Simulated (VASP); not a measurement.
# ZnO: electric field gradients, by functional and GGA

ZnO, P6_3mc (no. 186), 4 atoms in the cell.

| Functional | GGA | LASPH | Vzz of O (V/Å²) | Vzz of Zn (V/Å²) | Time (s) |
|---|---|---|---|---|---|
| LDA | CA | T | -2.09 | 0.85 | 12 |
| PBE | PE | T | -1.87 | 0.85 | 15 |
| PBEsol | PS | T | -1.88 | 0.85 | 16 |
| RPBE | RP | T | -1.70 | 0.88 | 16 |
| r2SCAN | default | T | -1.92 | 0.91 | 81 |
| SCAN | default | T | -2.03 | 0.92 | 96 |
| TPSS | default | T | -1.47 | 0.92 | 69 |
| PBE | PE | F | -1.86 | 0.85 | 10 |

## Input of the first row

INCAR:
```
GGA = CA
PREC = Accurate
ENCUT = 600
EDIFF = 1E-7
LREAL = F
LASPH = T
ALGO = Normal
NELM = 120
LWAVE = F
LCHARG = F
ISMEAR = 0
SIGMA = 0.02
KPAR = 4
LEFG = T
QUAD_EFG = 150 -25.58
```

KPOINTS:
```
k-points
0
Gamma
  8 8 5
```

POSCAR:
```
ZnO
1.0
    3.2493080000      0.0000000000      0.0000000000
   -1.6246540000      2.8139832727      0.0000000000
    0.0000000000      0.0000000000      5.2057090000
Zn O
2 2
Direct
    0.6666666667      0.3333333333      0.0000000000
    0.3333333333      0.6666666667      0.5000000000
    0.3333333333      0.6666666667      0.8790100000
    0.6666666667      0.3333333333      0.3790100000
```

Commands:
```
cat potpaw_LDA.64/Zn/POTCAR potpaw_LDA.64/O/POTCAR > POTCAR
mpirun -np 4 vasp_std > vasp.out
```

Changes of the last row against the first:
```
- GGA = CA
- LASPH = True
+ GGA = PE
+ LASPH = False
- cat potpaw_LDA.64/Zn/POTCAR potpaw_LDA.64/O/POTCAR > POTCAR
+ cat potpaw_PBE.64/Zn/POTCAR potpaw_PBE.64/O/POTCAR > POTCAR
```

VASP 6.6.1 took 12 s on 4 cores (Intel Xeon Platinum 8559C (Emerald Rapids)), a shared host.
